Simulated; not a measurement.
# Pt, hcp: geometry optimisation

Computed with DFT, LDA (PW92), plane waves (420 eV) with PAW, scalar-relativistic. The PAW files were generated under PBE, with cores re-solved for the functional.

k-point mesh 13×13×7, Fermi-Dirac smearing 0.1 eV, no spin polarisation. Cell and atoms relax.

Starting structure:

```
Pt
1.0
     2.77405    0.00000    0.00000
    -1.38702    2.40239    0.00000
     0.00000    0.00000    4.53002
Pt
2
Cartesian
  0.0000 1.6016 1.1325
  1.3870 0.8008 3.3975
```

**Question.** The pressure at the start is -4.5 GPa. By how much does the volume change?

**Answer.** From 15.09 to 14.86 Å³ per atom, -1.5 %. The final cell has a = 2.715 Å, c = 4.657 Å (c/a = 1.715).

**Question.** How much energy does the relaxation gain?

**Answer.** 17.6 meV per atom.

Path of the relaxation (the plane waves are chosen anew near the end, which can shift the energy a little):

```
step  E − E(final) (meV/atom)  V (Å³/atom)  P (GPa)  max force (eV/Å)
   0                    17.62       15.095    -4.49             0.000
   1                    14.41       14.398    10.36             0.000
   2                     0.53       14.853     0.09             0.000
   3                    -0.07       14.862     0.03             0.000
   4                    -0.08       14.865     0.00             0.000
   5                     0.00       14.865     0.01             0.000
```

Cost: the run behind this (2 atoms in its input) took 8.8 s of wall time on 2 threads of Intel Xeon Platinum 8375C (Ice Lake). Launch command: `dft run input.yaml --threads 2 --pin off --max-ram 5120MiB --backend cpu --events-out ev --progress --plain --runs-dir out`. The host was shared with other jobs. The program was a development build.
